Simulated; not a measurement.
**Surface calculation: fcc Cu (111), 5 layers**

The slab is cut from the fcc crystal, the stable phase, as relaxed on PAW files (11.44 Å³/atom), with 16 Å of vacuum and a dipole correction:

```
CELL_PARAMETERS angstrom
2.52881 0.00000 0.00000
-1.26441 2.19002 0.00000
0.00000 0.00000 24.25910
ATOMIC_POSITIONS crystal
Cu 0.83333 0.16667 0.32977
Cu 0.16667 0.83333 0.41489
Cu 0.50000 0.50000 0.50000
Cu 0.83333 0.16667 0.58511
Cu 0.16667 0.83333 0.67023
```

All numbers are r²SCAN results (scalar-relativistic) from the program, with a Γ-centred 16×16×1 k mesh, Fermi–Dirac smearing of 0.1 eV, no spin polarisation. Methods: LAPW: all electrons, basis error target 1 meV/atom; PAW: frozen-core files, cutoff 500 eV.

The bulk energy comes from a cell in the slab's orientation on a 16×16×6 mesh. The surface energy is (E(slab) − N·E(bulk))/2A at zero smearing, the mean of both faces; thin slabs carry quantum-size effects.

The PAW files were made under PBE.

Task: As cut, the LAPW slab lies 1.107 eV above 5 atoms of bulk. What surface energy is that?

Result: Over two faces of 5.54 Å² it is 99.9 meV/Å², and times 16.02 J/m² per eV/Å² that gives γ = 1.601 J/m².

Task: What do relaxation and the other method give, and what work function comes out?

Result: 

```tsv
method	γ as cut (J/m²)	γ relaxed (J/m²)	Φ as cut (eV)	Φ relaxed (eV)
LAPW	1.601	1.598	4.88	4.87
PAW	1.599	1.596	4.88	4.87
```

Task: How do the spacings between the planes relax?

Result: From the bottom face up: d12 -1.0 % of 2.065 Å, d23 -0.5 % of 2.065 Å, d34 -0.5 % of 2.065 Å, d45 -1.0 % of 2.065 Å.

Task: What changes if the vacuum is set to 11 Å?

Result: LAPW then gives: no gap, work function 4.87 eV; PAW: no gap, work function 4.87 eV. The program warns that the vacuum is too thin.

Task: A field of 0.1 V/Å is applied along the normal, atoms held. What follows?

Result: LAPW finds an induced dipole of 0.0350 e·Å a cell (PAW 0.0349), that is 11.43 Å for 4πα over the area, against 8.20 Å between the outer atoms.

Task: A 2p core hole is made on one atom of each kind in every 1×1 cell (PAW hole dataset, neutral cell, valence without spin). What does it cost by layer?

Result: layer 1 942.58 eV, layer 2 942.91 eV, layer 3 942.89 eV. Shifts between layers mean more than the absolute values, and a whole layer of holes screens otherwise than one hole.

Run times: 11 timed runs behind this (inputs of 3 to 5 atoms) needed 7.3 s to 2.1 min of wall time each (median 62 s), on 2 threads of Intel Xeon Platinum 8375C (Ice Lake). Launch command: `dft run input.yaml --threads 2 --pin off --max-ram 4096MiB --backend cpu --events-out ev --progress --plain --runs-dir out`. The hosts were shared, so the times are rough. The program was a development build.
